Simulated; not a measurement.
The guess for Si3Br was proposed by analogy with related compounds (R-3m, No. 166). Its size is a guess.

```cif
data_structure
_symmetry_space_group_name_H-M 'R-3m:H'
_symmetry_Int_Tables_number 166
_cell_length_a 3.8500
_cell_length_b 3.8500
_cell_length_c 43.5000
_cell_angle_alpha 90.000
_cell_angle_beta 90.000
_cell_angle_gamma 120.000
_cell_volume 558.39
loop_
_atom_site_label
_atom_site_type_symbol
_atom_site_symmetry_multiplicity
_atom_site_Wyckoff_symbol
_atom_site_fract_x
_atom_site_fract_y
_atom_site_fract_z
_atom_site_occupancy
Si1 Si 6 c 0.33333 0.66667 0.74777 1
Si2 Si 6 c 0.66667 0.33333 0.72983 1
Si3 Si 6 c 0.66667 0.33333 0.67563 1
Br1 Br 6 c 0.33333 0.66667 0.79927 1
```

Theory: DFT PBE, scalar-relativistic, plane waves, PAW. Cutoff 420 eV, Gaussian smearing, Γ-centred meshes. Cell and atoms relax first on a coarse mesh, the cell is then made exact in the group found at 0.06 to 0.08 Å, and last on a converged mesh; the steps can't lower the symmetry of their start. No spin polarisation.

A guess keeps its type if space group and coordination stay and the shape of the cell changes little (axis ratios within about 15 %, angles within 6°); the volume may change.

Q: Does it keep its structure type, or change into something else?

A: It keeps its type. The symmetry stays R-3m (No. 166). The volume per atom grows by 7.4 %, from 23.3 to 25.0 Å³. The shortest distance stays 2.24 Å (Si–Br). The ratio c/a of the conventional cell changes by a factor of 1.03. Counting neighbours within 15 % of an atom's shortest distance, the start has Br 1, Si 4 and the end Br 1, Si 4.

The last run used a 12×12×12 mesh for its 8-atom cell and Gaussian smearing of 0.02 eV. Weakly bound directions are ill-defined at this level, which has no dispersion term. A later test with randomly moved atoms came back to the same energy, though modes that don't fit the test's cell weren't probed.

Cost: of two of the runs behind this (PBE cell relaxation; inputs of 8 atoms), the shorter took 41 s of wall time and the longer 6.5 min, on one thread of Intel Xeon at 2.7 GHz. Launch command: `dft run input.yaml --threads 1 --pin off --max-ram 2560MiB --backend cpu --events-out ev --progress --plain --runs-dir out`. The hosts were shared, so the times are rough. The program was a development build.
